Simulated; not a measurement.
An input:

```yaml
crystal:
  lattice:
    - [2.4896987721, 0.0, 0.0]
    - [-1.2448493861, 2.1561423844, 0.0]
    - [0.0, 0.0, 8.0689380837]
  atoms:
    - { symbol: Co, position: [1.0, 0.0, 1.0], spin: 1.58 }
    - { symbol: Co, position: [1.0, 0.0, 0.5], spin: 1.58 }
    - { symbol: Co, position: [0.3333333333, 0.6666666667, 0.25], spin: 1.6 }
    - { symbol: Co, position: [0.6666666667, 0.3333333333, 0.75], spin: 1.6 }
hamiltonian:
  xc: lda
  pseudopotentials:
    kind: paw
    paw:
      Co: "pseudopotentials/Co.paw"
basis:
  ecutwfc: 420
  fft_grid_basis: typed
kpoints:
  mp_grid: { grid: [17, 17, 5], shift: [0, 0, 0] }
magnetization:
  spin_polarized: true
scf:
  occupations: { method: fermi_dirac, width: 0.05 }
  lower_state_search: "off"
output:
  stress: true
```

Output

```
Warning: the record states the generating functional pbe (its physics header spells it `PBE`), which answers neither for hamiltonian.xc's functional nor for the lda family's — results may be inconsistent (PPs are generated against a specific XC)
Engine: dft, aarch64-unknown-linux-gnu
Pseudopotentials: kind: paw
Pseudopotential: Co, paw, valence charge 17, recommended cutoff 420 eV (normal) 
Functional definition: SPW92
  exchange = slater_x
  correlation = pw_c
Crystal: 4 atoms, lattice volume = 43.315 Å³
Basis set: ecut = 420 eV, 813 PW (Γ)
Bands: 45, of which v1, the nominal top of the filled ones, is band 34 counted from 1 (33 counted from 0)
Symmetry: 24 space group operations
Space group: P63/mmc (ITA 194), of the structure as read, at distance tolerance 3.5e-5 Å
Magnetic group: BNS 194.263 (UNI 1493), of the structure as read, at distance tolerance 3.5e-5 Å
k-points: 99 of 1445
Non-local potential: Co, projectors of the file, l = 0: 3, l = 1: 2, l = 2: 3, l = 3: 1
PAW form: soft (Blöchl's): semilocal exchange-correlation on the pseudo side does not see the compensation charge
PAW frozen core: Co, regenerated for the run's functional, and the local potential with it (the file was generated under x = pbe(κ = 0.804, μ = 0.2195149727645171), c = pbe(β = 0.06672455060314922))
PAW one-centre angular grid: Co, 590 points (default); XC on 64 Gauss nodes
Initial density: superposition of atomic densities (chi_scale 0.1, normalization cell)
Starting moments: Σ|m| = 6.36 μB on 4 of 4 sites
Initial wavefunctions: pseudopotential atomic-orbital guess
Functional: x = slater, c = lda
iter 1 solved again at ethr=1.45e-3 eV; its pass at ethr=3.10e-3 eV (dr2=9.86e-1 eV) is discarded
SCF iter   1: F=—  HF=-20250.842673 eV  |F-HF|=—  |Δ(HF+E_count)|=         —  Δρ=7.04e-2 (↑1.31e-2 ↓7.04e-2)  dr2=9.93e-1  dr2_m=5.54e-1  M=6.135 μB ∫|m|=6.255 μB  β_m=1.00  ethr=1.45e-3  ⟨swp⟩=1.2  Hψ=39849  notcnv=0
spin=Collinear: Kerker preconditioning applied to the charge; magnetization (m = ρ↑ − ρ↓) channel mixes plain (no charge-response kernel on spin).
SCF iter   2: F=—  HF=-20250.626504 eV  |F-HF|=—  |Δ(HF+E_count)|=   2.16e-1  Δρ=2.11e-2 (↑3.99e-3 ↓2.11e-2)  dr2=1.29e-1  dr2_m=3.84e-2  M=6.166 μB ∫|m|=6.460 μB  β_m=1.00  ethr=1.45e-3  ⟨swp⟩=2.0  Hψ=12635  notcnv=0
SCF iter   3: F=—  HF=-20250.669582 eV  |F-HF|=—  |Δ(HF+E_count)|=   4.31e-2  Δρ=1.80e-2 (↑5.74e-3 ↓1.80e-2)  dr2=1.85e-1  dr2_m=2.04e-2  M=6.214 μB ∫|m|=6.554 μB  β_m=0.30  ethr=1.90e-4  ⟨swp⟩=2.3  Hψ=14245  notcnv=0  defer=160
SCF iter   4: F=—  HF=-20250.756574 eV  |F-HF|=—  |Δ(HF+E_count)|=   8.70e-2  Δρ=6.94e-3 (↑4.38e-3 ↓6.94e-3)  dr2=9.28e-3  dr2_m=1.01e-2  M=6.257 μB ∫|m|=6.613 μB  β_m=1.00  ethr=1.90e-4  ⟨swp⟩=2.0  Hψ=10560  notcnv=0  defer=210
SCF iter   5: F=—  HF=-20250.799777 eV  |F-HF|=—  |Δ(HF+E_count)|=   4.32e-2  Δρ=5.42e-3 (↑5.42e-3 ↓3.52e-3)  dr2=1.73e-2  dr2_m=1.47e-3  M=6.284 μB ∫|m|=6.657 μB  β_m=1.00  ethr=1.36e-5  ⟨swp⟩=2.1  Hψ=17463  notcnv=0  defer=225
SCF iter   6: F=—  HF=-20250.823612 eV  |F-HF|=—  |Δ(HF+E_count)|=   2.38e-2  Δρ=4.14e-3 (↑4.14e-3 ↓8.35e-4)  dr2=5.52e-3  dr2_m=1.37e-3  M=6.311 μB ∫|m|=6.696 μB  β_m=1.00  ethr=1.36e-5  ⟨swp⟩=2.3  Hψ=13134  notcnv=0  defer=226
SCF iter   7: F=—  HF=-20250.835658 eV  |F-HF|=—  |Δ(HF+E_count)|=   1.20e-2  Δρ=1.42e-3 (↑1.39e-3 ↓1.42e-3)  dr2=2.70e-4  dr2_m=6.71e-4  M=6.333 μB ∫|m|=6.727 μB  β_m=1.00  ethr=8.11e-6  ⟨swp⟩=2.0  Hψ=9867  notcnv=0  defer=226
SCF iter   8: F=—  HF=-20250.845340 eV  |F-HF|=—  |Δ(HF+E_count)|=   9.68e-3  Δρ=1.93e-3 (↑4.48e-4 ↓1.93e-3)  dr2=7.07e-4  dr2_m=3.68e-4  M=6.351 μB ∫|m|=6.751 μB  β_m=0.30  ethr=3.96e-7  ⟨swp⟩=2.0  Hψ=15879  notcnv=0  defer=226
Mixer restart at iter 8: flushing history
spin-set hold released at iteration 8 (site moments contracting): the magnetisation degrees of freedom join the quasi-Newton model from the next iteration; the mixer history was flushed
SCF iter   9: F=—  HF=-20250.852434 eV  |F-HF|=—  |Δ(HF+E_count)|=   7.09e-3  Δρ=2.22e-3 (↑7.31e-4 ↓2.22e-3)  dr2=9.58e-4  dr2_m=6.94e-4  M=6.363 μB ∫|m|=6.768 μB  β_m=0.65  ethr=3.96e-7  ⟨swp⟩=2.0  Hψ=15365  notcnv=0  defer=226
SCF iter  10: F=—  HF=-20250.866732 eV  |F-HF|=—  |Δ(HF+E_count)|=   1.43e-2  Δρ=1.75e-2 (↑5.14e-3 ↓1.75e-2)  dr2=1.88e-1  dr2_m=1.61e-2  M=6.390 μB ∫|m|=6.811 μB  β_m=0.29  ethr=3.96e-7  ⟨swp⟩=2.6  Hψ=18348  notcnv=0  defer=226  recentre
SCF iter  11: F=—  HF=-20250.859764 eV  |F-HF|=—  |Δ(HF+E_count)|=   6.97e-3  Δρ=1.58e-3 (↑1.23e-3 ↓1.58e-3)  dr2=1.57e-4  dr2_m=7.51e-4  M=6.391 μB ∫|m|=6.810 μB  β_m=0.57  ethr=3.96e-7  ⟨swp⟩=2.3  Hψ=17930  notcnv=0  defer=283
SCF iter  12: F=—  HF=-20250.860125 eV  |F-HF|=—  |Δ(HF+E_count)|=   3.61e-4  Δρ=2.39e-4 (↑4.78e-5 ↓2.39e-4)  dr2=8.47e-6  dr2_m=7.95e-6  M=6.406 μB ∫|m|=6.833 μB  β_m=0.55  ethr=2.32e-7  ⟨swp⟩=2.0  Hψ=14950  notcnv=0  defer=284
SCF iter  13: F=—  HF=-20250.860122 eV  |F-HF|=—  |Δ(HF+E_count)|=   2.53e-6  Δρ=2.12e-4 (↑2.12e-4 ↓1.41e-4)  dr2=2.75e-5  dr2_m=6.52e-7  M=6.406 μB ∫|m|=6.834 μB  β_m=0.51  ethr=1.25e-8  ⟨swp⟩=2.0  Hψ=15450  notcnv=0  defer=286
SCF iter  14: F=—  HF=-20250.860118 eV  |F-HF|=—  |Δ(HF+E_count)|=   4.07e-6  Δρ=5.84e-5 (↑5.84e-5 ↓3.86e-5)  dr2=2.29e-6  dr2_m=1.45e-7  M=6.406 μB ∫|m|=6.834 μB  β_m=0.74  ethr=1.25e-8  ⟨swp⟩=2.3  Hψ=13665  notcnv=0  defer=286
iter 15 met the thresholds in force, and the SCF goes on: an eigenvalue changes by 0.91 meV, over its tolerance of 0.50 meV (output.eigenvalues, Limitations)
SCF iter  15: F=-20250.860118 eV  HF=-20250.860118 eV  |F-HF|=4.83e-9  |Δ(HF+E_count)|=   7.53e-7  Δρ=1.58e-5 (↑9.72e-6 ↓1.58e-5)  dr2=9.08e-8  dr2_m=7.41e-9  M=6.406 μB ∫|m|=6.834 μB  β_m=0.87  ethr=1.47e-10  ⟨swp⟩=2.9  Hψ=33039  notcnv=0
iter 16 met the thresholds in force, and the SCF goes on: an eigenvalue changes by 1.17 meV, over its tolerance of 0.50 meV (output.eigenvalues, Limitations)
SCF iter  16: F=-20250.860118 eV  HF=-20250.860118 eV  |F-HF|=8.37e-8  |Δ(HF+E_count)|=   5.39e-8  Δρ=1.24e-5 (↑3.23e-6 ↓1.24e-5)  dr2=9.13e-8  dr2_m=9.86e-9  M=6.406 μB ∫|m|=6.835 μB  β_m=1.00  ethr=1.33e-10  ⟨swp⟩=1.7  Hψ=25431  notcnv=0
Mixer restart at iter 16: flushing history
SCF iter  17: F=-20250.860068 eV  HF=-20250.860120 eV  |F-HF|=5.19e-5  |Δ(HF+E_count)|=   1.98e-6  Δρ=2.94e-4 (↑7.80e-5 ↓2.94e-4)  dr2=5.67e-5  dr2_m=4.67e-6  M=6.406 μB ∫|m|=6.835 μB  β_m=1.00  ethr=1.33e-10  ⟨swp⟩=2.4  Hψ=15980  notcnv=0  defer=337  κ⁻¹=1.0e0(r=1)
SCF iter  18: F=-20250.860118 eV  HF=-20250.860118 eV  |F-HF|=4.49e-8  |Δ(HF+E_count)|=   1.98e-6  Δρ=7.76e-6 (↑6.12e-6 ↓7.76e-6)  dr2=4.75e-8  dr2_m=1.34e-9  M=6.406 μB ∫|m|=6.835 μB  ethr=1.33e-10  ⟨swp⟩=2.4  Hψ=30569  notcnv=0
SCF 1 converged in 18 iterations: F = -20250.860118 eV  dr2 = 4.75e-8
SCF converged after 18 iterations
an eigenvalue changed by more than its tolerance at an iteration that met the thresholds in force, so the SCF went on 2 times, its first undamped step at iteration 16: the last check found none over its tolerance
Magnetization: 6.4063 μB (37.2032 up, 30.7968 down)
Absolute magnetization: 6.8359 μB (∫|ρ↑−ρ↓|, with the PAW one-centre terms)
Spin contamination: 0.0755 ħ² per cell (⟨S²⟩ above its minimum at these occupations)
Per-site moments (μB) at R_I (Å): [(1.6428230506344805, 1.0217546816491287), (1.64282305063448, 1.0217546816491287), (1.6598141347801805, 1.0217546816491287), (1.6598141347801816, 1.0217546816491287)]
Free energy (F): -20250.860118 eV
Harris-Foulkes:  -20250.860118 eV  (|F-HF|=4.49e-8)
Internal energy: -20250.829659 eV  (E = F + TS)
E sigma→0 (E₀):  -20250.844888 eV
Entropy (-TS):   -0.030459 eV (-7.615 meV/atom)
Fermi energy:    18.319451 eV
--- Per-component energies (eV) ---
  E_band       = -985.578015
  E_kinetic    = 1815.112962
  E_local      = -11335.008364  (includes V_loc(G=0)·N_el)
  E_nonlocal   = 1836.715341
  E_hartree    = 4734.865728
  E_xc         = -630.148587
  E_vxc        = -818.056410  (∫ρ·V_xc dr)
  E_paw        = -5808.629072  (= ΣΔE_a)
  E_vpaw       = -1954.048288  (= ΣTr[D̂ρ^β])
  E_aug_tail   = 0.000121  (compensation charges beyond the density's cutoff)
  E_ewald      = -10865.410792
  E_core_change = 1.673002  (= ΣΔE_core)
  E_smearing   = -0.030459  (= −TS)
  E_closure    = 0.000000  (closes the sum)
  Σ components = -20250.860118   (vs F -20250.860118, Δ=0.00e0)
--- Stress (GPa, compression-positive) ---
      -16.914002       0.000000       0.000000
        0.000000     -16.914002       0.000000
        0.000000       0.000000     -17.469598
  P = ⅓ Tr σ = -17.0992 GPa (-170.992 kbar)
```

Run time: the run behind this (4 atoms in its input) took 19 s on 2 threads (processor not recorded). The program was a development build.
